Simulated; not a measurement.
**Kick test of a cell of Y2AlN3**

It was reached by relaxing an invented guess, and it needn't be the stable form of this composition.

Theory: DFT PBE, scalar-relativistic, plane waves, PAW. Settings: cutoff 420 eV, Γ-centred mesh 12×12×6 on the computed 6-atom cell, Gaussian smearing of 0.02 eV; no spin polarisation.

The cell below (6 atoms, space group P-3m1 (No. 164)) is relaxed within its symmetry.

```cif
data_structure
_symmetry_space_group_name_H-M 'P 1'
_symmetry_Int_Tables_number 1
_cell_length_a 3.3148
_cell_length_b 3.3148
_cell_length_c 7.9774
_cell_angle_alpha 90.000
_cell_angle_beta 90.000
_cell_angle_gamma 120.000
_cell_volume 75.91
loop_
_atom_site_label
_atom_site_type_symbol
_atom_site_fract_x
_atom_site_fract_y
_atom_site_fract_z
_atom_site_occupancy
Y1 Y 0.33333 0.66667 0.68185 1
Y2 Y 0.66667 0.33333 0.31815 1
Al1 Al 0.00000 0.00000 0.00000 1
N1 N 0.66667 0.33333 0.85991 1
N2 N 0.00000 0.00000 0.50000 1
N3 N 0.33333 0.66667 0.14009 1
```

For the test a repeat of it with 12 atoms (edges 3.31, 3.31, 15.95 Å) was strained at random (σ = 1.5 % a component), the atoms were moved at random (σ = 0.10 Å), and all was relaxed again on a coarse 6×6×1 mesh (in the run’s order of axes) with 0.10 eV smearing, with no symmetry imposed.

Question: Is the structure stable against such a distortion?

Answer: It returns, within 1 meV/atom of the unmoved cell on that mesh and with the same symmetry when read at 0.1 Å (C2/m at 0.01 Å, so small strains and shifts remain). No instability shows in this cell; modes of other wave vectors, which need another repeat, aren't tested.

Wall times, where recorded: PBE single point (12 atoms), 1.7 s; PBE cell relaxation (2 runs, 6 to 12 atoms), 19 to 57 s each. They ran on one thread of Intel Xeon 6975P-C (Granite Rapids). Launch command: `dft run input.yaml --threads 1 --pin off --max-ram 2560MiB --backend cpu --events-out ev --progress --plain --runs-dir out`. This isn't a like-for-like benchmark. The hosts were shared, and the program was a development build.
